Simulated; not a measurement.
Level of theory: DFT PBE, scalar-relativistic, plane waves, PAW, and for the lanthanide a 4f-in-core norm-conserving potential. Settings: cutoff 690 eV, Γ-centred meshes spaced at most about 0.3 Å⁻¹, and about 0.25 Å⁻¹ or finer for metals (2π included), Gaussian smearing. No spin polarisation in the final relaxations.

All energies are static (0 K, no zero-point motion). All come from trial cells, and lower structures may exist.

Question: Order these relaxed structures of SmS by energy, lowest first, with the energy over the lowest of them.
A.

```
Sm S
1.0
     3.46962    0.00000    0.00000
     0.00000    3.46962    0.00000
     0.00000    0.00000    3.46962
Sm S
1 1
Cartesian
  1.7348 1.7348 1.7348
  0.0000 0.0000 0.0000
```

B.

```
Sm S
1.0
     0.00000    2.82822    2.82822
     2.82822    0.00000    2.82822
     2.82822    2.82822    0.00000
Sm S
1 1
Direct
  0.00000 0.00000 0.00000
  0.50000 0.50000 0.50000
```

C.

```
Sm S
1.0
     3.87137    0.00000    0.00000
    -1.93568    3.35270    0.00000
     0.00000    0.00000    7.16178
Sm S
2 2
Direct
  0.00000 0.00000 0.00000
  0.00000 0.00000 0.50000
  0.33333 0.66667 0.25000
  0.66667 0.33333 0.75000
```

D.

```
Sm S
1.0
     0.00000    3.12957    3.12957
     3.12957    0.00000    3.12957
     3.12957    3.12957    0.00000
Sm S
1 1
Cartesian
  0.0000 0.0000 0.0000
  4.6944 4.6944 4.6944
```

Answer: B (0 meV/atom), C (129 meV/atom), A (320 meV/atom), D (453 meV/atom). Forms: B rock salt type, Fm-3m; C nickel arsenide type, P6_3/mmc; A caesium chloride type, Pm-3m; D zinc blende type, F-43m. Counting S atoms around Sm (those within 1.25 times the shortest such distance or 1.15 times the sum of covalent radii, 1.27 where that leaves under three): B has Sm 6; C has Sm 6; A has Sm 8; D has Sm 4.

In Fm-3m, Pm-3m, F-43m an odd number of valence electrons (the lanthanide is held trivalent, its 4f shell in the core) allows no gap without spin; another valence of the lanthanide, a larger cell or a magnetic state could open one. A magnetic state wasn't ruled out in cells without spin, among them Pm-3m. Cells relaxed within their symmetry can be saddle points. The part of the Crystallography Open Database at hand lists SmS in space group No. 225; sharing a group (Fm-3m) doesn't make a cell the listed structure. Some candidate types were left out of the draw beforehand, so a known form may be missing.

The lanthanide is trivalent by construction, without f bands, f moments or other valences.

Cost: 4 of the runs behind this (PBE cell relaxation; inputs of 2 to 4 atoms) took 61 s to 3.1 min of wall time each, on one thread of Arm Neoverse N1. Launch command: `dft run input.yaml --threads 1 --pin off --max-ram 2560MiB --backend cpu --events-out ev --progress --plain --runs-dir out`. The hosts were shared, and the program was a development build.
